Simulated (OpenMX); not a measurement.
# SiTe (Pm-3m) in OpenMX: a series of runs

Runs on SiTe. Level: PBE. Tasks: band structure.

Everything below comes from runs of OpenMX 3.8.5. Logs are shortened: lines on timing, memory, paths and dates and some standing lists are left out, and cuts for length are marked.

**1. Starting point**

It takes space group Pm-3m (No. 221, cubic). Conventional cell: a = 3.611 Å, b = 3.611 Å, c = 3.611 Å, α = 90.00°, β = 90.00°, γ = 90.00°. Around Si (site symmetry m-3m) lie 8 Te at 3.13 Å. Te (site symmetry m-3m) is surrounded by 8 Si at 3.13 Å.

The cell was built by a generator and needn't be a form met in nature.

**2. Band structure, PBE**

SiTe.dat reads:

```
System.CurrrentDirectory             ./
System.Name                          SiTe
DATA.PATH                            ./DFT_DATA13
level.of.stdout                      1
level.of.fileout                     0
Species.Number                       2
<Definition.of.Atomic.Species
  Si  Si7.0-s2p2d1           Si_PBE13
  Te  Te7.0-s3p2d2f1         Te_PBE13
Definition.of.Atomic.Species>

Atoms.Number                         2
Atoms.SpeciesAndCoordinates.Unit     FRAC
<Atoms.SpeciesAndCoordinates
    1  Si    0.0000000000    0.0000000000    0.0000000000   2.000  2.000
    2  Te    0.5000000000    0.5000000000    0.5000000000   8.000  8.000
Atoms.SpeciesAndCoordinates>

Atoms.UnitVectors.Unit               Ang
<Atoms.UnitVectors
     3.6107685816    0.0000000000    0.0000000000
     0.0000000000    3.6107685816    0.0000000000
     0.0000000000    0.0000000000    3.6107685816
Atoms.UnitVectors>

scf.XcType                           GGA-PBE
scf.SpinPolarization                 off
scf.ElectronicTemperature            580.226
scf.energycutoff                     500.0
scf.maxIter                          100
scf.EigenvalueSolver                 band
scf.Kgrid                            5 5 5
scf.Mixing.Type                      rmm-diisk
scf.Init.Mixing.Weight               0.05
scf.Min.Mixing.Weight                0.001
scf.Max.Mixing.Weight                0.3
scf.Mixing.History                   25
scf.Mixing.StartPulay                8
scf.criterion                        1.0e-8
scf.stress.tensor                    on
MD.Type                              nomd
Band.dispersion                      on
Band.Nkpath                          6
<Band.kpath
   11   0.000000  0.000000  0.000000    0.000000  0.500000  0.000000  G X
   11   0.000000  0.500000  0.000000    0.500000  0.500000  0.000000  X M
   15   0.500000  0.500000  0.000000    0.000000  0.000000  0.000000  M G
   18   0.000000  0.000000  0.000000    0.500000  0.500000  0.500000  G R
   15   0.500000  0.500000  0.500000    0.000000  0.500000  0.000000  R X
   11   0.500000  0.500000  0.000000    0.500000  0.500000  0.500000  M R
Band.kpath>
```

Potentials or basis: OpenMX 2013 PBE set, Si7.0-s2p2d1, Te7.0-s3p2d2f1, grid cutoff 500 Ry.

Launch:

```bash
> openmx SiTe.dat -nt 1 > SiTe.std
```

SiTe.out:

```text
Required cutoff energy (Ryd) for 3D-grids = 500.0000
      Used cutoff energy (Ryd) for 3D-grids = 508.9732, 508.9732, 508.9732
  Num. of grids of a-, b-, and c-axes = 49, 49, 49

  Num.Grid1.    49
  Num.Grid2.    49
  Num.Grid3.    49

  Cell_Volume =    317.684094800701 (Bohr^3)
  GridVol     =      0.002700270251 (Bohr^3)
  Cell vectors (bohr) of the grid cell (gtv)
    gtv_a =  0.139252310763,  0.000000000000,  0.000000000000
    gtv_b =  0.000000000000,  0.139252310763,  0.000000000000
    gtv_c =  0.000000000000,  0.000000000000,  0.139252310763
    |gtv_a| =  0.139252310763
    |gtv_b| =  0.139252310763
    |gtv_c| =  0.139252310763

***********************************************************

***********************************************************
                  SCF history at MD= 1
***********************************************************

   SCF=   1  NormRD=  1.000000000000  Uele= -18.135236753321
   SCF=   2  NormRD=  1.383579319404  Uele= -18.068979258913
   SCF=   3  NormRD=  1.341215049607  Uele= -18.053313275564
   SCF=   4  NormRD=  0.683310135839  Uele= -17.812155277028
   SCF=   5  NormRD=  0.420845410436  Uele= -17.810124214734
   SCF=   6  NormRD=  0.282493563756  Uele= -17.863895708979
   SCF=   7  NormRD=  0.192612041212  Uele= -17.913467643997
   SCF=   8  NormRD=  0.131724822895  Uele= -17.948988611694
   SCF=   9  NormRD=  0.007778555843  Uele= -18.021884129414
   SCF=  10  NormRD=  0.006057590871  Uele= -18.012549713336
   SCF=  11  NormRD=  0.000277278490  Uele= -18.015424634760
   SCF=  12  NormRD=  0.000039782613  Uele= -18.015454340176
   SCF=  13  NormRD=  0.000000982957  Uele= -18.015431690693
   SCF=  14  NormRD=  0.000000125376  Uele= -18.015431164909
   SCF=  15  NormRD=  0.000000032045  Uele= -18.015431109520
   SCF=  16  NormRD=  0.000000014273  Uele= -18.015431098980
   SCF=  17  NormRD=  0.000000000386  Uele= -18.015431090282

***********************************************************
        Total energy (Hartree) at MD = 1
***********************************************************

  Uele.        -18.015431090282

  Ukin.         64.526054808572
  UH0.        -746.077021726605
  UH1.           0.030717008326
  Una.         -51.062194739878
  Unl.         -15.474159926389
  Uxc0.         -8.914876320203
  Uxc1.         -8.914876320203
  Ucore.       662.958241444174
  Uhub.          0.000000000000
  Ucs.           0.000000000000
  Uzs.           0.000000000000
  Uzo.           0.000000000000
  Uef.           0.000000000000
  UvdW           0.000000000000
  Utot.       -102.928115772205

  Note:

  Utot = Ukin+UH0+UH1+Una+Unl+Uxc0+Uxc1+Ucore+Uhub+Ucs+Uzs+Uzo+Uef+UvdW

  Uene:   band energy
  Ukin:   kinetic energy
  UH0:    electric part of screened Coulomb energy
  UH1:    difference electron-electron Coulomb energy
  Una:    neutral atom potential energy
  Unl:    non-local potential energy
  Uxc0:   exchange-correlation energy for alpha spin
  Uxc1:   exchange-correlation energy for beta spin
  Ucore:  core-core Coulomb energy
  Uhub:   LDA+U energy
  Ucs:    constraint energy for spin orientation
  Uzs:    Zeeman term for spin magnetic moment
  Uzo:    Zeeman term for orbital magnetic moment
  Uef:    electric energy by electric field
  UvdW:   semi-empirical vdW energy

  (see also PRB 72, 045121(2005) for the energy contributions)

  Chemical potential (Hartree)      -0.116743409766

***********************************************************
           Eigenvalues (Hartree) of SCF KS-eq.
***********************************************************

   Chemical Potential (Hatree) =  -0.11674340976612
   Number of States            =  20.00000000000004
   Eigenvalues
              Up-spin           Down-spin

   kloop=0
   k1=  -0.40000 k2=  -0.40000 k3=  -0.40000

    1   -1.48135922380410  -1.48135922380410
    2   -1.48135921142600  -1.48135921142600
    3   -1.48135503807925  -1.48135503807925
    4   -1.48090406916648  -1.48090406916648
    5   -1.48090404909613  -1.48090404909613
    6   -0.49674100090609  -0.49674100090609
    7   -0.35268558225434  -0.35268558225434
    8   -0.26836003254477  -0.26836003254477
    9   -0.26835885216568  -0.26835885216568
   10   -0.26069308830125  -0.26069308830125
   11   -0.16688060590687  -0.16688060590687
   12   -0.16687941488154  -0.16687941488154
   13   -0.11223030212560  -0.11223030212560
   14    0.31380647470490   0.31380647470490
   15    0.37139238179612   0.37139238179612
   16    0.37139277903190   0.37139277903190
   17    0.41313753356202   0.41313753356202
   18    0.41313855157836   0.41313855157836
   [... 21 higher levels ...]

   kloop=1
   k1=  -0.40000 k2=  -0.40000 k3=  -0.20000

    1   -1.48135587771133  -1.48135587771133
    2   -1.48127136740443  -1.48127136740443
    3   -1.48126812159220  -1.48126812159220
    4   -1.48122440166664  -1.48122440166664
    5   -1.48088710576433  -1.48088710576433
    6   -0.52018327322470  -0.52018327322470
    7   -0.38452125195823  -0.38452125195823
    8   -0.31271264662892  -0.31271264662892
    9   -0.26714303077210  -0.26714303077210
   10   -0.18789049623346  -0.18789049623346
   11   -0.11234393012115  -0.11234393012115
   12   -0.06404195127475  -0.06404195127475
   13   -0.02166349280650  -0.02166349280650
   14    0.18365174759050   0.18365174759050
   15    0.24459063195544   0.24459063195544
   16    0.25097085263441   0.25097085263441
   17    0.29235162415607   0.29235162415607
   18    0.37742204264266   0.37742204264266
   [... 21 higher levels ...]

   [... 60 further k-points ...]

   kloop=62
   k1=   0.00000 k2=  -0.00000 k3=   0.00000

    1   -1.48168296537585  -1.48168296537585
    2   -1.48168294621012  -1.48168294621012
    3   -1.48110647630562  -1.48110647630562
    4   -1.48110646094231  -1.48110646094231
    5   -1.48110645666475  -1.48110645666475
    6   -0.62120427929894  -0.62120427929894
    7   -0.30080384146690  -0.30080384146690
    8   -0.19945029708613  -0.19945029708613
    9   -0.19945029224710  -0.19945029224710
   10   -0.19945028701293  -0.19945028701293
   11   -0.01386585002014  -0.01386585002014
   12   -0.01386584539813  -0.01386584539813
   13    0.07794861910124   0.07794861910124
   14    0.07794863693762   0.07794863693762
   15    0.07794864320151   0.07794864320151
   16    0.27919039997482   0.27919039997482
   17    0.27919040370394   0.27919040370394
   18    0.27919042011577   0.27919042011577
   [... 21 higher levels ...]

***********************************************************
                   Mulliken populations
***********************************************************

  Total spin moment (muB)   0.000000000

                    Up spin      Down spin     Sum           Diff
      1   Si      1.482183629  1.482183629   2.964367258   0.000000000
      2   Te      8.517816371  8.517816371  17.035632742   0.000000000

 Sum of MulP: up   =    10.00000 down          =    10.00000
              total=    20.00000 ideal(neutral)=    20.00000

  Decomposed Mulliken populations

    1   Si          Up spin      Down spin     Sum           Diff
            multiple
  s           0    0.792827272  0.792827272   1.585654545   0.000000000
   sum over m      0.792827272  0.792827272   1.585654545   0.000000000
  s           1    0.007647292  0.007647292   0.015294584   0.000000000
   sum over m      0.007647292  0.007647292   0.015294584   0.000000000
   sum over m+mul  0.800474565  0.800474565   1.600949129   0.000000000
  px          0    0.218459514  0.218459514   0.436919029   0.000000000
  py          0    0.218460334  0.218460334   0.436920668   0.000000000
  pz          0    0.218460214  0.218460214   0.436920428   0.000000000
   sum over m      0.655380062  0.655380062   1.310760124   0.000000000
  px          1   -0.016307230 -0.016307230  -0.032614459   0.000000000
  py          1   -0.016307352 -0.016307352  -0.032614704   0.000000000
  pz          1   -0.016307327 -0.016307327  -0.032614655   0.000000000
   sum over m     -0.048921909 -0.048921909  -0.097843818   0.000000000
   sum over m+mul  0.606458153  0.606458153   1.212916306   0.000000000
  d3z^2-r^2   0    0.007414502  0.007414502   0.014829005   0.000000000
  dx^2-y^2    0    0.007414501  0.007414501   0.014829001   0.000000000
  dxy         0    0.020140630  0.020140630   0.040281259   0.000000000
  dxz         0    0.020140599  0.020140599   0.040281198   0.000000000
  dyz         0    0.020140680  0.020140680   0.040281359   0.000000000
   sum over m      0.075250912  0.075250912   0.150501823   0.000000000
   sum over m+mul  0.075250912  0.075250912   0.150501823   0.000000000

    2   Te          Up spin      Down spin     Sum           Diff
            multiple
  s           0    0.981485508  0.981485508   1.962971015   0.000000000
   sum over m      0.981485508  0.981485508   1.962971015   0.000000000
  s           1   -0.006512771 -0.006512771  -0.013025542   0.000000000
   sum over m     -0.006512771 -0.006512771  -0.013025542   0.000000000
  s           2   -0.004079698 -0.004079698  -0.008159397   0.000000000
   sum over m     -0.004079698 -0.004079698  -0.008159397   0.000000000
   sum over m+mul  0.970893038  0.970893038   1.941786077   0.000000000
  px          0    0.684845506  0.684845506   1.369691012   0.000000000
  py          0    0.684845772  0.684845772   1.369691545   0.000000000
  pz          0    0.684845702  0.684845702   1.369691405   0.000000000
   sum over m      2.054536981  2.054536981   4.109073961   0.000000000
  px          1    0.001390937  0.001390937   0.002781875   0.000000000
  py          1    0.001390975  0.001390975   0.002781950   0.000000000
  pz          1    0.001390970  0.001390970   0.002781941   0.000000000
   sum over m      0.004172883  0.004172883   0.008345765   0.000000000
   sum over m+mul  2.058709863  2.058709863   4.117419727   0.000000000
  d3z^2-r^2   0    0.999979550  0.999979550   1.999959099   0.000000000
  dx^2-y^2    0    0.999979541  0.999979541   1.999959082   0.000000000
  dxy         0    1.000037965  1.000037965   2.000075929   0.000000000
  dxz         0    1.000037965  1.000037965   2.000075930   0.000000000
  dyz         0    1.000037965  1.000037965   2.000075930   0.000000000
   sum over m      5.000072985  5.000072985  10.000145969   0.000000000
  d3z^2-r^2   1    0.060754061  0.060754061   0.121508122   0.000000000
  dx^2-y^2    1    0.060754071  0.060754071   0.121508141   0.000000000
  dxy         1    0.086060090  0.086060090   0.172120180   0.000000000
  dxz         1    0.086060082  0.086060082   0.172120163   0.000000000
  dyz         1    0.086060359  0.086060359   0.172120719   0.000000000
   sum over m      0.379688663  0.379688663   0.759377325   0.000000000
   sum over m+mul  5.379761647  5.379761647  10.759523295   0.000000000
  f5z^2-3r^2  0    0.015958540  0.015958540   0.031917080   0.000000000
  f5xz^2-xr^2 0    0.011131157  0.011131157   0.022262315   0.000000000
  f5yz^2-yr^2 0    0.011131167  0.011131167   0.022262334   0.000000000
  fzx^2-zy^2  0    0.008234741  0.008234741   0.016469483   0.000000000
  fxyz        0    0.035871975  0.035871975   0.071743951   0.000000000
  fx^3-3*xy^2 0    0.013062106  0.013062106   0.026124211   0.000000000
  f3yx^2-y^3  0    0.013062135  0.013062135   0.026124270   0.000000000
   sum over m      0.108451822  0.108451822   0.216903643   0.000000000
   sum over m+mul  0.108451822  0.108451822   0.216903643   0.000000000

***********************************************************
       xyz-coordinates (Ang) and forces (Hartree/Bohr)
***********************************************************

<coordinates.forces
  2
    1    Si     0.00000   0.00000   0.00000  -0.000000000019 -0.000000000000 -0.000000000000
    2    Te     1.80538   1.80538   1.80538   0.000000000019  0.000000000000  0.000000000000
coordinates.forces>

***********************************************************
       Fractional coordinates of the final structure
***********************************************************

     1     Si     0.00000000000000   0.00000000000000   0.00000000000000
     2     Te     0.50000000000000   0.50000000000000   0.50000000000000
```

It took 1.8 min on 1 thread of AMD EPYC 7R43 (Zen 3), shared host; peak memory 1.1 GiB.

What came out:

```yaml
Free_energy: -2800.8304 eV
Pressure: 0.4 GPa
Band_gap_along_the_path: none (metal or under the smearing width)
Mulliken_charges: Si +1.04; Te -1.04 e
```

Levels at the corners of the path, in eV from the Fermi level:
| point | band 7 | band 8 | band 9 | band 10 | band 11 | band 12 | band 13 | band 14 |
| --- | --- | --- | --- | --- | --- | --- | --- | --- |
| Γ | -5.01 | -2.25 | -2.25 | -2.25 | 2.80 | 2.80 | 5.30 | 5.30 |
| X | -9.29 | -0.33 | -0.33 | -0.06 | 0.26 | 1.37 | 1.37 | 5.15 |
| M | -7.00 | -5.99 | -5.99 | 0.82 | 2.36 | 3.82 | 3.82 | 6.52 |
| Γ | -5.01 | -2.25 | -2.25 | -2.25 | 2.80 | 2.80 | 5.30 | 5.30 |
| R | -5.69 | -3.88 | -3.88 | -3.88 | -2.23 | -2.23 | -2.23 | 15.28 |
| X|M | -9.29 | -0.33 | -0.33 | -0.06 | 0.26 | 1.37 | 1.37 | 5.15 |
| R | -5.69 | -3.88 | -3.88 | -3.88 | -2.23 | -2.23 | -2.23 | 15.28 |

Caveat: Mulliken charges move with the basis; spin-orbit coupling is left out, which moves the levels of the heavy elements; the basis of atomic orbitals isn't converged, which shifts pressures, moduli and gaps.

[end of part 1 of 2]
